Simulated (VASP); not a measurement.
Write the native input for VASP 6.6.1 that does the following.

| Quantity | Value |
| --- | --- |
| Task | electric field gradients |
| Functional | LDA |
| Potentials or basis | VASP PAW LDA potentials, release 64 (Sn_d) |
| Cutoff | 520 eV |
| k mesh | 15 × 15 × 15 |
| Occupations | fermi-dirac, width 0.03 eV |
| Spin | no spin polarisation |
| Dipole correction | no |
| Further INCAR settings | ALGO = Normal; EDIFF = 1e-08; NBANDS = 13 |

The structure of Sn lies in POSCAR:

```
Sn
1.0
   -1.9031242745      1.9031242745      1.9031242745
    1.9031242745     -1.9031242745      1.9031242745
    1.9031242745      1.9031242745     -1.9031242745
Sn
1
Direct
    0.0000000000      0.0000000000      0.0000000000
```

This isn't the form of Sn at room conditions, which is tetragonal (white tin).

These files were run (other wordings do the same):

INCAR

```
PREC = Accurate
ENCUT = 520
EDIFF = 1E-8
ISMEAR = -1
SIGMA = 0.03
LREAL = False
LASPH = True
NELM = 100
ALGO = Normal
ISIF = 2
LWAVE = False
LCHARG = False
GGA = CA
LEFG = True
NBANDS = 13
```

KPOINTS

```
Automatic mesh
0
Gamma
  15 15 15
```

Potentials or basis: VASP PAW LDA potentials, release 64 (Sn_d).

Run with:

```bash
$ cat potpaw_LDA.64/Sn_d/POTCAR > POTCAR
$ mpirun -np 1 vasp_std > vasp.out
```

Results of the run:

```
Pressure               : -3.9 GPa
Band gap on the k mesh : none (metal or under the smearing width)
```

It took 15 s on 1 thread of Intel(R) Xeon(R) 6975P-C (Granite Rapids), on a shared host, peak memory 0.16 GiB.
